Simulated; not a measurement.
Input

```yaml
crystal:
  lattice:
    - [3.0931654028, 0.0, 0.0]
    - [-1.5465827014, 2.6787598169, 0.0]
    - [0.0, 0.0, 11.7191870285]
  atoms:
    - { symbol: As, position: [1.0, 0.0, 0.0] }
    - { symbol: As, position: [1.0, 0.0, 0.5] }
    - { symbol: As, position: [0.3333333333, 0.6666666667, 0.25] }
    - { symbol: As, position: [0.6666666667, 0.3333333333, 0.75] }
hamiltonian:
  xc: blyp
  pseudopotentials:
    kind: paw
    paw:
      As: "pseudopotentials/As.paw"
basis:
  ecutwfc: 420
  fft_grid_basis: typed
kpoints:
  mp_grid: { grid: [14, 14, 4], shift: [0, 0, 0] }
magnetization:
  spin_polarized: false
scf:
  occupations: { method: fermi_dirac, width: 0.1 }
  lower_state_search: "off"
output:
  stress: true
```

Output

```
Engine: dft, aarch64-unknown-linux-gnu
Pseudopotentials: kind: paw
Pseudopotential: As, paw, valence charge 15, recommended cutoff 420 eV (normal) 
Functional definition: BLYP
  parameter beta = 0.0042
  parameter a = 0.04918
  parameter b = 0.132
  parameter c = 0.2533
  parameter d = 0.349
  exchange = b88_x(beta = beta)
  correlation = lyp_c(a = a, b = b, c = c, d = d)
Crystal: 4 atoms, lattice volume = 97.103 Å³
Basis set: ecut = 420 eV, 1887 PW (Γ), exchange–correlation on 48×48×160 points (8 copies of the dense FFT grid, shifted against one another)
Bands: 35, of which v1, the nominal top of the filled ones, is band 30 counted from 1 (29 counted from 0)
Symmetry: 24 space group operations
Space group: P63/mmc (ITA 194), of the structure as read, at distance tolerance 4.6e-5 Å
k-points: 72 of 784
Non-local potential: As, projectors of the file, l = 0: 2, l = 1: 2, l = 2: 3, l = 3: 1
PAW form: soft (Blöchl's): semilocal exchange-correlation on the pseudo side does not see the compensation charge
PAW frozen core: As, regenerated for the run's functional, and the local potential with it (the file was generated under x = pbe(κ = 0.804, μ = 0.2195149727645171), c = pbe(β = 0.06672455060314922))
PAW one-centre angular grid: As, 590 points (default); XC on 64 Gauss nodes
Initial density: superposition of atomic densities (neutral atoms: chi_scale 0, normalization atom), corrected by the library's trained network
Initial wavefunctions: pseudopotential atomic-orbital guess
Functional: x = b88, c = lyp
SCF iter   1: F=—  HF=-19463.973102 eV  |F-HF|=—  |Δ(HF+E_count)|=         —  Δρ=7.60e-3  dr2=6.15e-2  ethr=1.77e-3  ⟨swp⟩=5.8  Hψ=8727  notcnv=0
SCF iter   2: F=—  HF=-19463.957939 eV  |F-HF|=—  |Δ(HF+E_count)|=   1.52e-2  Δρ=4.84e-3  dr2=2.77e-2  ethr=1.03e-4  ⟨swp⟩=1.0  Hψ=3096  notcnv=0
SCF iter   3: F=—  HF=-19463.948472 eV  |F-HF|=—  |Δ(HF+E_count)|=   9.47e-3  Δρ=9.32e-4  dr2=6.91e-4  ethr=4.62e-5  ⟨swp⟩=2.0  Hψ=3226  notcnv=0
SCF iter   4: F=—  HF=-19463.948348 eV  |F-HF|=—  |Δ(HF+E_count)|=   1.24e-4  Δρ=3.91e-4  dr2=1.26e-4  ethr=1.15e-6  ⟨swp⟩=2.0  Hψ=4199  notcnv=0
SCF iter   5: F=—  HF=-19463.948379 eV  |F-HF|=—  |Δ(HF+E_count)|=   3.10e-5  Δρ=1.17e-4  dr2=1.62e-5  ethr=2.10e-7  ⟨swp⟩=2.0  Hψ=4416  notcnv=0
SCF iter   6: F=—  HF=-19463.948395 eV  |F-HF|=—  |Δ(HF+E_count)|=   1.57e-5  Δρ=4.80e-5  dr2=3.75e-6  ethr=2.70e-8  ⟨swp⟩=2.0  Hψ=4665  notcnv=0
SCF iter   7: F=—  HF=-19463.948396 eV  |F-HF|=—  |Δ(HF+E_count)|=   1.07e-6  Δρ=2.17e-5  dr2=5.16e-7  ethr=6.25e-9  ⟨swp⟩=2.0  Hψ=4672  notcnv=0
SCF iter   8: F=-19463.948397 eV  HF=-19463.948396 eV  |F-HF|=2.21e-8  |Δ(HF+E_count)|=   3.62e-7  Δρ=4.62e-6  dr2=2.02e-8  ethr=1.67e-10  ⟨swp⟩=4.0  Hψ=8798  notcnv=0
SCF 1 converged in 8 iterations: F = -19463.948397 eV  dr2 = 2.02e-8
SCF converged after 8 iterations
Free energy (F): -19463.948397 eV
Harris-Foulkes:  -19463.948396 eV  (|F-HF|=2.21e-8)
Internal energy: -19463.848306 eV  (E = F + TS)
E sigma→0 (E₀):  -19463.898351 eV
Entropy (-TS):   -0.100091 eV (-25.023 meV/atom)
Fermi energy:    9.083474 eV
--- Per-component energies (eV) ---
  E_band       = -1009.970385
  E_kinetic    = 401.275538
  E_local      = -6726.350747  (includes V_loc(G=0)·N_el)
  E_nonlocal   = -2695.099969
  E_hartree    = 3686.848654
  E_xc         = -306.777841
  E_vxc        = -301.823272  (∫ρ·V_xc dr)
  E_paw        = -7384.291431  (= ΣΔE_a)
  E_vpaw       = 938.327607  (= ΣTr[D̂ρ^β])
  E_aug_tail   = 0.000037  (compensation charges beyond the density's cutoff)
  E_ewald      = -6440.235025
  E_core_change = 0.782478  (= ΣΔE_core)
  E_smearing   = -0.100091  (= −TS)
  E_closure    = 0.000000  (closes the sum)
  Σ components = -19463.948397   (vs F -19463.948397, Δ=0.00e0)
--- Stress (GPa, compression-positive) ---
       -5.646939       0.000000       0.000000
       -0.000000      -5.646939       0.000000
        0.000000       0.000000      -4.449283
  P = ⅓ Tr σ = -5.2477 GPa (-52.477 kbar)
```

Run time: the BLYP equation of state behind this (4 atoms in its input) took 6 s (wall time) on 2 threads of Arm Neoverse V1. The host was shared with other jobs. The program was a development build.
